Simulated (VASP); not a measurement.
# AlNi: convergence, phonons at the zone centre

AlNi, R-3m (no. 166), 2 atoms in the cell. PBE, zone-centre phonons; PAW potentials Ni, Al (PBE set). VASP 6.6.1.

Wanted: optical modes within 5 cm⁻¹.

Geometry: relaxed with this functional.

POSCAR:
```
AlNi
1.0
    2.3655371544     -1.3659936217     -0.0550238525
    2.3655371544      1.3659936217     -0.0550238525
   -1.4867642970      0.0000000000      3.9368326158
Ni Al
1 1
Direct
    0.5000000000      0.5000000000      0.5000000000
    0.0000000000      0.0000000000      0.0000000000
```

The series start from Plane-wave cutoff (eV): 350; k mesh: 12x12x8; Smearing width (eV): 0.2; Method: finite differences with symmetry (IBRION 6, NFREE 2, POTIM 0.015); Projectors in real space: False. Each series keeps the choices made before it, and each single choice may use up half of a tolerance.

## Plane-wave cutoff (eV)

| Plane-wave cutoff (eV) | Optical modes, largest deviation (cm⁻¹) | SCF iterations |
|---|---|---|
| 220 | 13.0 | 92 |
| 270 | 1.9 | 95 |
| 350 | 1.1 | 94 |
| 400 | 0.5 | 96 |
| 490 (reference) | 0.0 | 96 |

Chosen: 270, the loosest value from which every tighter one stays within half of the tolerance.

## k mesh

| k mesh | Optical modes, largest deviation (cm⁻¹) | SCF iterations |
|---|---|---|
| 4x4x4 | 4.1 | 94 |
| 6x6x4 | 2.0 | 96 |
| 8x8x6 | 1.5 | 96 |
| 12x12x8 | 0.9 | 95 |
| 16x16x10 (reference) | 0.0 | 93 |

Chosen: 6x6x4.

## Smearing width (eV)

| Smearing width (eV) | Optical modes, largest deviation (cm⁻¹) | SCF iterations | Time (s) |
|---|---|---|---|
| 0.2 | 0.0 | 96 | 53 |
| 0.1 | 0.7 | 93 | 50 |
| 0.05 | 0.8 | 100 | 58 |
| 0.3 | 0.3 | 96 | 58 |

Chosen: 0.2; no other choice that stays within half of the tolerance saves 30 % of the time.

These runs use the 6 × 6 × 4 mesh, and narrower widths need denser meshes.

## Method

| Method | Optical modes, largest deviation (cm⁻¹) |
|---|---|
| finite differences with symmetry (IBRION 6, NFREE 2, POTIM 0.015) | 0.0 |
| one displacement (NFREE 1) | 0.0 |
| four displacements (NFREE 4) | 0.1 |
| POTIM 0.005 | 0.7 |
| POTIM 0.04 | 0.3 |
| perturbation theory (IBRION 8) | 0.8 |
| no symmetry (IBRION 5) | 0.0 |

Chosen: one displacement (NFREE 1); it ran faster than the first row here, though the host's load varied.

## Projectors in real space

| Projectors in real space | Optical modes, largest deviation (cm⁻¹) | SCF iterations | Time (s) |
|---|---|---|---|
| False | 0.0 | 57 | 31 |
| Auto | 0.8 | 57 | 52 |

Chosen: False.

## All choices together

| Input | Optical modes, largest deviation (cm⁻¹) |
|---|---|
| program defaults, k mesh 6x6x4 (naive) | 3.8 |
| chosen settings | 4.0 |
| reference settings throughout | 0.0 |

The tolerance is met.

Values of the reference run: Optical modes: 190.8, 191.1, 341.2 cm⁻¹.

## The input

INCAR:
```
ALGO = Normal
EDIFF = 1E-7
ENCUT = 270
GGA = PE
IBRION = 6
ISIF = 2
ISMEAR = 1
ISPIN = 2
KPAR = 2
LASPH = T
LCHARG = F
LMAXMIX = 4
LORBIT = 11
LREAL = F
LWAVE = F
MAGMOM = 1 0
NELM = 120
NFREE = 1
NSW = 1
POTIM = 0.015
PREC = Accurate
SIGMA = 0.2
```

KPOINTS:
```
Automatic mesh
0
Gamma
  6 6 4
  0 0 0
```

Commands:
```
cat potpaw_PBE.64/Ni/POTCAR potpaw_PBE.64/Al/POTCAR > POTCAR
mpirun -np 2 vasp_std > vasp.out
```

The naive input happens to agree within the tolerance here, in 40 s.

Limits: smearing widths are judged against 0.2 eV, not against zero width; the cell was relaxed beforehand at a higher cutoff and on a dense mesh; whether these settings would do for relaxing it wasn't tried.

The chosen input took VASP 6.6.1 31 s on 2 cores (Intel Xeon Platinum 8259CL @ 2.50GHz (Skylake/Cascade Lake)), a shared host.

## An input that fails: a tiny displacement with a loose SCF threshold

It runs to its end, but against the unchanged starting input it is off by 94.7 cm⁻¹ in the optical modes.

Changes against the starting input:
```
- EDIFF = 1e-07
- POTIM = 0.015
+ EDIFF = 0.01
+ POTIM = 0.002
```
